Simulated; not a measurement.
Theory: DFT PBE, scalar-relativistic, plane waves, PAW. Cutoff 420 eV, Γ-centred meshes of about 0.25 Å⁻¹ or finer for metals and 0.3 Å⁻¹ for insulators (2π included), Gaussian smearing. No spin polarisation.

Temperature and zero-point effects are left out.

Compare these two cells of InGaSeS4, each relaxed at this level.

A.

```cif
data_structure
_symmetry_space_group_name_H-M 'Pm'
_symmetry_Int_Tables_number 6
_cell_length_a 6.6682
_cell_length_b 3.6635
_cell_length_c 7.2248
_cell_angle_alpha 90.000
_cell_angle_beta 103.100
_cell_angle_gamma 90.000
_cell_volume 171.90
loop_
_atom_site_label
_atom_site_type_symbol
_atom_site_symmetry_multiplicity
_atom_site_Wyckoff_symbol
_atom_site_fract_x
_atom_site_fract_y
_atom_site_fract_z
_atom_site_occupancy
In1 In 1 a 0.98420 0.00000 0.98378 1
Ga1 Ga 1 b 0.52421 0.50000 0.03102 1
Se1 Se 1 b 0.77423 0.50000 0.51908 1
S1 S 1 a 0.35870 0.00000 0.17465 1
S2 S 1 b 0.86891 0.50000 0.22634 1
S3 S 1 a 0.59547 0.00000 0.82276 1
S4 S 1 b 0.06123 0.50000 0.74325 1
```

B.

```cif
data_structure
_symmetry_space_group_name_H-M 'I-4'
_symmetry_Int_Tables_number 82
_cell_length_a 6.2014
_cell_length_b 6.2014
_cell_length_c 9.2517
_cell_angle_alpha 90.000
_cell_angle_beta 90.000
_cell_angle_gamma 90.000
_cell_volume 355.80
loop_
_atom_site_label
_atom_site_type_symbol
_atom_site_symmetry_multiplicity
_atom_site_Wyckoff_symbol
_atom_site_fract_x
_atom_site_fract_y
_atom_site_fract_z
_atom_site_occupancy
In1 In 2 c 0.00000 0.50000 0.25000 1
Ga1 Ga 2 a 0.00000 0.00000 0.00000 1
Se1 Se 2 b 0.50000 0.50000 0.00000 1
S1 S 8 g 0.23207 0.23131 0.11968 1
```

**Question.** Which would you expect to be lower, and how large is the difference?

**Answer.** A is lower, by 28 meV/atom. A has space group Pm (No. 6), 24.6 Å³/atom and no gap on its mesh; B has space group I-4 (No. 82), 25.4 Å³/atom and a gap of 0.51 eV. Counting S or Se atoms around Ga and In (for each partner element, those within 1.25 times its shortest distance or 1.15 times the sum of covalent radii, where it is the nearest in units of that sum or under 1.3), A has In 6, Ga 5 and B has In 4, Ga 4. The denser one is the lower, and pressure would at first widen the difference. Both come from trial cells of a structure search, whose lowest cell (P1, 28.9 Å³/atom) lies 171 meV/atom below the lower of the two.

For metals, differences of a few meV/atom aren't resolved. Kohn–Sham gaps at this level usually fall short of measured ones. Cells relaxed within their symmetry can be saddle points. Some candidate types were left out of the draw beforehand, so a known form may be missing.

Time and hardware: 3 of the runs behind this (PBE cell relaxation; inputs of 7 to 14 atoms) took 3.4 to 11 min of wall time each, on 1 to 4 threads of Arm Neoverse V1. Launch command of the longest: `dft run input.yaml --threads 1 --pin off --max-ram 2560MiB --backend cpu --events-out ev --progress --plain --runs-dir out`. The hosts were shared, and the program was a development build.
